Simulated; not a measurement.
# CaIn from its elements: all-electron against pseudopotential results

```
CELL_PARAMETERS angstrom
3.86334 0.00000 0.00000
0.00000 3.86334 0.00000
0.00000 0.00000 3.86334
ATOMIC_POSITIONS crystal
Ca 0.00000 0.00000 0.00000
In 0.50000 0.50000 0.50000
```

The cell comes from a relaxation on PAW files under the same functional, begun from a database entry that needn't be the ground state.

Level of theory: DFT with PBE, scalar-relativistic, in the program; a Γ-centred 11×11×11 k mesh, Fermi–Dirac smearing of 0.05 eV, no spin polarisation. LAPW: all electrons, basis error target 0.5 meV/atom; PAW: frozen-core files, cutoff 420 eV.

The elements are taken as Ca fcc, In bct, each relaxed on PAW files under the same functional and computed by the same method as the compound; zero-point and thermal terms are left out.

(1) Give the formation energy by each method, with the residual pressure at this cell and the LAPW gap.

(2) Give the LAPW value for one formula unit in kJ/mol.

Results:

(1) 

```json
{"method": "LAPW", "ΔE(formation) (eV/atom)": "-0.477", "P at this cell (GPa)": "0.00", "gap (eV)": "0.00"}
{"method": "PAW", "ΔE(formation) (eV/atom)": "-0.477", "P at this cell (GPa)": "0.00", "gap (eV)": "–"}
```

(2) -0.477 eV/atom × 2 atoms × 96.485 kJ/(mol·eV) = -92.0 kJ/mol, at zero temperature and without zero-point motion.

Cost: of two timed runs behind this (inputs of 2 atoms), the shorter took 4.7 s of wall time and the longer 16 s, on one thread of Arm Neoverse V2. Launch command: `dft run input.yaml --threads 1 --pin off --max-ram 2048MiB --backend cpu --events-out ev --progress --plain --runs-dir out`. The hosts were shared with other jobs. The program was a development build.
